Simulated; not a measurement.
PrBi₃H: competing structures

These are results of DFT PBE, scalar-relativistic, plane waves, PAW, and for the lanthanide a 4f-in-core norm-conserving potential, in the program, not measurements. Settings: cutoff 660 eV, Γ-centred meshes spaced at most about 0.3 Å⁻¹, and about 0.25 Å⁻¹ or finer for metals (2π included), Gaussian smearing. No spin polarisation.

Energies over the elements count from the elements' standard structures at the same level (H₂ as a molecule), with no fitted energy shifts.

These are static total energies at zero pressure. The comparison covers the computed candidates alone. Spin–orbit coupling, which can matter for Bi, is left out. H stands nearly free of neighbours here, and without spin polarisation the energy of such atoms comes out too high. With hydrogen, zero-point motion can shift formation energies by some tens of meV/atom.

Invented guesses were relaxed alike, and ends that match in structure were merged. ΔE counts from the first row. Coordination counts Bi or Pr atoms around H (for each partner element, those within 1.25 times its shortest distance or 1.15 times the sum of covalent radii, where it is the nearest in units of that sum or under 1.3; the shortest distance is added where it exceeds 1.18 times the sum of covalent radii). The ends were matched against large subsets of the Crystallography Open Database and the Materials Project, so a missing match doesn't prove that a structure is unreported.

```csv
#,reached from,type and space group,atoms,Å³/atom,coordination,ΔE (meV/atom),gap on mesh (eV),in databases
1,random cell,"antiperovskite, Pm-3m (No. 221)",5,25.6,H 6,0,0.00,no match
2,random cell,P6/mmm (No. 191),5,33.0,H 2,107,0.00,no match
3,random cell,"antiperovskite, Pm-3m (No. 221)",5,45.6,H 8 from 5.3 Å,1025,0.00,no match
```

The lowest: Space group Pm-3m (No. 221), cubic, a = 5.042 Å. Around Pr lie 12 Bi at 3.57 Å; Bi is surrounded by 2 H at 2.52 Å, 4 Pr at 3.57 Å and 8 Bi at 3.57 Å; H has 6 Bi at 2.52 Å. Its energy over the elements is −0.13 eV/atom. Whether it is stable depends on the other phases of the system, which aren't compared here. An observed structure of this formula, if there is one, may be missing.

```yaml
crystal:
  lattice:
    - [5.04204, 0.00000, 0.00000]
    - [0.00000, 5.04204, 0.00000]
    - [0.00000, 0.00000, 5.04204]
  atoms:
    - { symbol: Pr, position: [0.50000, 0.50000, 0.50000] }
    - { symbol: Bi, position: [0.50000, 0.00000, 0.00000] }
    - { symbol: Bi, position: [0.00000, 0.50000, 0.00000] }
    - { symbol: Bi, position: [0.00000, 0.00000, 0.50000] }
    - { symbol: H, position: [0.00000, 0.00000, 0.00000] }
```

The second: Space group P6/mmm (No. 191), hexagonal, a = 6.741 Å, c = 4.190 Å. Pr is surrounded by 2 H at 2.10 Å, 6 Bi at 3.37 Å and 2 Pr at 4.19 Å; around Bi lie 4 Bi at 3.37 Å, 2 Pr at 3.37 Å, 4 H at 3.97 Å and 2 Bi at 4.19 Å; H has 2 Pr at 2.10 Å and 12 Bi at 3.97 Å. Counting Bi or Pr atoms around H, the first has H 6 and the second has H 2. Cells relaxed within their symmetry can be saddle points.

```xyz
5
Lattice="6.7407 0.0000 0.0000 -3.3704 5.8377 0.0000 0.0000 0.0000 4.1905" Properties=species:S:1:pos:R:3 pbc="T T T"
Pr    0.0000    0.0000    2.0952
Bi    3.3704    0.0000    2.0952
Bi   -1.6852    2.9188    2.0952
Bi    1.6852    2.9188    2.0952
H     0.0000    0.0000    0.0000
```

Some candidate types were left out of the draw beforehand, so a known form may be missing.

The lanthanide is trivalent by construction, without f bands, f moments or other valences. The reference runs of the other elements, and any phases without the lanthanide, used 420 eV, which shifts energies against them by under 10 meV/atom. The lanthanide's reference is the lowest of its hcp, dhcp and fcc cells.
